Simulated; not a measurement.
input.yaml

```yaml
crystal:
  lattice:
    - [0.0, 2.121845741, 2.121845741]
    - [2.121845741, 0.0, 2.121845741]
    - [2.121845741, 2.121845741, 0.0]
  atoms:
    - { symbol: As, position: [0.0, 0.0, 0.0] }
hamiltonian:
  xc: r2scan
  pseudopotentials:
    kind: paw_fr
    paw:
      As: "pseudopotentials/As.paw"
basis:
  ecutwfc: 500
  fft_grid_basis: typed
kpoints:
  mp_grid: { grid: [13, 13, 13], shift: [0, 0, 0] }
magnetization:
  noncollinear: true
  spin_orbit: true
scf:
  occupations: { method: fermi_dirac, width: 0.1 }
output:
  write_density: true
  write_potential: true
  elf: true
  volumetric_format: npy
```

and its output:

```
Engine: dft, x86_64-unknown-linux-gnu
Pseudopotentials: kind: paw_fr
Pseudopotential: As, paw_fr, valence charge 15, recommended cutoff 500 eV (meta_gga) 
Functional definition: r2SCAN
  parameter k0 = 0.174
  parameter k1 = 0.065
  parameter a1 = 4.9479
  exchange = r2scan_x(k0 = k0, k1 = k1, a1 = a1)
  correlation = r2scan_c
non-collinear run that drives no moment, with spin-orbit: no starting moment large enough to seed its density (crystal.atoms[].spin), no starting occupations that ask for one, no magnetisation constraint and no magnetic field, so the semilocal B_xc is pinned to zero
Crystal: 1 atoms, lattice volume = 19.106 Å³
Basis set: ecut = 500 eV, 531 PW (Γ), exchange–correlation on 96×96×96 points (64 copies of the dense FFT grid, shifted against one another)
Bands: 24, of which v1, the nominal top of the filled ones, is band 15 counted from 1 (14 counted from 0)
Symmetry: 48 space group operations + 48 with time reversal
Magnetic group: BNS 225.117 (UNI 1619), of the structure as read, at distance tolerance 2.7e-5 Å
k-points: 84 of 2197
Projection manifold: j_resolved (fully-relativistic pseudo-atomic orbitals)
Non-local potential: As, projectors of the file, l = 0: 2, l = 1: 4, l = 2: 6, l = 3: 2
PAW form: soft (Blöchl's): semilocal exchange-correlation on the pseudo side does not see the compensation charge
PAW frozen core: As, regenerated for the run's functional (the file was generated under x = pbe(κ = 0.804, μ = 0.2195149727645171), c = pbe(β = 0.06672455060314922))
PAW one-centre angular grid: As, 590 points (default); XC on 257 of its mesh's 2695 points in the sphere
Initial density: superposition of atomic densities (chi_scale 0.1, normalization cell)
Initial wavefunctions: pseudopotential atomic-orbital guess
Functional: x = r2scan, c = r2scan; τ floored in thin density (d = 2e-4 eV/Å³)
iter 1 solved again at ethr=9.91e-5 eV; its pass at ethr=3.10e-3 eV (dr2=1.49e-2 eV) is discarded
SCF iter   1: F=—  HF=-4860.819773 eV  |F-HF|=—  |Δ(HF+E_count)|=         —  Δρ=9.78e-3  dr2=1.54e-2  dr2_τ=1.25e-4  dr2_m=0.00e0 (ungated)  ethr=9.91e-5  |M|=0.00e0 ∫|m|=0.00e0 μB  |m|>n=0.0e0 m-floor=0.0e0 τ_xc=0.0e0  β_m=0.30  ⟨swp⟩=1.6  Hψ=8249  notcnv=0
SCF iter   2: F=—  HF=-4860.822025 eV  |F-HF|=—  |Δ(HF+E_count)|=   2.25e-3  Δρ=7.69e-3  dr2=1.00e-2  dr2_τ=3.59e-5  dr2_m=0.00e0 (ungated)  ethr=9.91e-5  |M|=0.00e0 ∫|m|=0.00e0 μB  |m|>n=0.0e0 m-floor=0.0e0 τ_xc=0.0e0  β_m=0.62  ⟨swp⟩=2.5  Hψ=1494  notcnv=0
SCF iter   3: F=—  HF=-4860.823800 eV  |F-HF|=—  |Δ(HF+E_count)|=   1.77e-3  Δρ=1.92e-3  dr2=5.69e-4  dr2_τ=1.82e-6  dr2_m=0.00e0 (ungated)  ethr=6.69e-5  |M|=0.00e0 ∫|m|=0.00e0 μB  |m|>n=0.0e0 m-floor=0.0e0 τ_xc=0.0e0  β_m=0.69  ⟨swp⟩=2.7  Hψ=1820  notcnv=0  defer=2
SCF iter   4: F=—  HF=-4860.824316 eV  |F-HF|=—  |Δ(HF+E_count)|=   5.16e-4  Δρ=3.76e-4  dr2=1.55e-5  dr2_τ=8.08e-8  dr2_m=0.00e0 (ungated)  ethr=3.79e-6  |M|=0.00e0 ∫|m|=0.00e0 μB  |m|>n=0.0e0 m-floor=0.0e0 τ_xc=0.0e0  β_m=0.84  ⟨swp⟩=2.7  Hψ=1615  notcnv=0  defer=2
SCF iter   5: F=—  HF=-4860.824378 eV  |F-HF|=—  |Δ(HF+E_count)|=   6.25e-5  Δρ=9.99e-5  dr2=2.12e-6  dr2_τ=1.08e-8  dr2_m=0.00e0 (ungated)  ethr=1.03e-7  |M|=0.00e0 ∫|m|=0.00e0 μB  |m|>n=0.0e0 m-floor=0.0e0 τ_xc=0.0e0  β_m=0.74  ⟨swp⟩=2.1  Hψ=1584  notcnv=0  defer=2
SCF iter   6: F=-4860.824379 eV  HF=-4860.824379 eV  |F-HF|=4.15e-9  |Δ(HF+E_count)|=   4.18e-7  Δρ=2.08e-5  dr2=8.47e-8  dr2_τ=1.63e-10  dr2_m=0.00e0 (ungated)  ethr=6.67e-10  |M|=0.00e0 ∫|m|=0.00e0 μB  |m|>n=0.0e0 m-floor=0.0e0 τ_xc=0.0e0  ⟨swp⟩=2.4  Hψ=3973  notcnv=0
SCF 1 converged in 6 iterations: F = -4860.824379 eV  dr2 = 8.47e-8
SCF converged after 6 iterations
Magnetization: |M| = 0.0000 μB,  M = (+0.0000, +0.0000, +0.0000) μB
Absolute magnetization: 0.0000 μB (∫|m|)
  site 0: m = (+0.0000, +0.0000, +0.0000) μB, |m| = 0.0000 μB  (R = 1.24 Å)
Free energy (F): -4860.824379 eV
Harris-Foulkes:  -4860.824379 eV  (|F-HF|=4.15e-9)
Internal energy: -4860.803870 eV  (E = F + TS)
E sigma→0 (E₀):  -4860.814124 eV
Entropy (-TS):   -0.020508 eV (-20.508 meV/atom)
Fermi energy:    12.333331 eV
--- Per-component energies (eV) ---
  E_band       = -217.753332
  E_kinetic    = 101.794271
  E_local      = -1454.664132  (includes V_loc(G=0)·N_el)
  E_nonlocal   = -670.397231
  E_hartree    = 831.642524
  E_xc         = -73.909389
  E_vxc        = -84.470193  (∫ρ·V_xc dr)
  E_paw        = -1843.632320  (= ΣΔE_a)
  E_vpaw       = 222.034962  (= ΣTr[D̂ρ^β])
  E_aug_tail   = -0.000007  (compensation charges beyond the density's cutoff)
  E_vtau       = 4.673078  (kinetic-family band-sum trace: ∫τ·v_τ [+ j·A + Jᵃ·Aᵃ] dr)
  E_ewald      = -1750.196434
  E_core_change = -1.441151  (= ΣΔE_core)
  E_smearing   = -0.020508  (= −TS)
  E_closure    = -0.000000  (closes the sum)
  Σ components = -4860.824379   (vs F -4860.824379, Δ=0.00e0)
--- Band table (eV; the first three rows and the last of 84) ---
  k-point 0: bands = ["-25.1611", "-25.1611", "-25.1611", "-25.1611", "-24.4395", "-24.4395", "-24.4274", "-24.4274", "-24.4274", "-24.4274", "-3.5075", "-3.5075", "18.0056", "18.0056", "18.5747", "18.5747", "18.5747", "18.5747", "25.5124", "25.5124", "25.5124", "25.5124", "25.5489", "25.5489"]
  k-point 1: bands = ["-25.1609", "-25.1609", "-25.1601", "-25.1601", "-24.4385", "-24.4385", "-24.4278", "-24.4278", "-24.4262", "-24.4262", "-3.3608", "-3.3608", "17.1622", "17.1622", "18.0994", "18.0994", "18.4032", "18.4032", "24.9486", "24.9486", "25.8393", "25.8393", "25.8560", "25.8560"]
  k-point 2: bands = ["-25.1603", "-25.1603", "-25.1575", "-25.1575", "-24.4359", "-24.4359", "-24.4285", "-24.4285", "-24.4230", "-24.4230", "-2.9232", "-2.9232", "14.7548", "14.7548", "17.6564", "17.6564", "17.9970", "17.9970", "24.1728", "24.1728", "26.4701", "26.4701", "26.4774", "26.4774"]
  k-point 83: bands = ["-25.1506", "-25.1506", "-25.1459", "-25.1459", "-24.4288", "-24.4288", "-24.4170", "-24.4170", "-24.4070", "-24.4070", "3.3347", "3.3347", "8.1503", "8.1503", "8.8859", "8.8859", "10.9421", "10.9421", "23.8527", "23.8527", "25.9433", "25.9433", "27.3612", "27.3612"]
```

Launched by

```sh
dft run input.yaml --threads 1 --pin off --max-ram 3584MiB --backend cpu --events-out ev --progress --plain --runs-dir out
```

On 1 thread of Intel(R) Xeon(R) Platinum 8259CL CPU @ 2.50GHz (Skylake/Cascade Lake) (shared host) this took about 22 s of wall time and 22 s of CPU time.
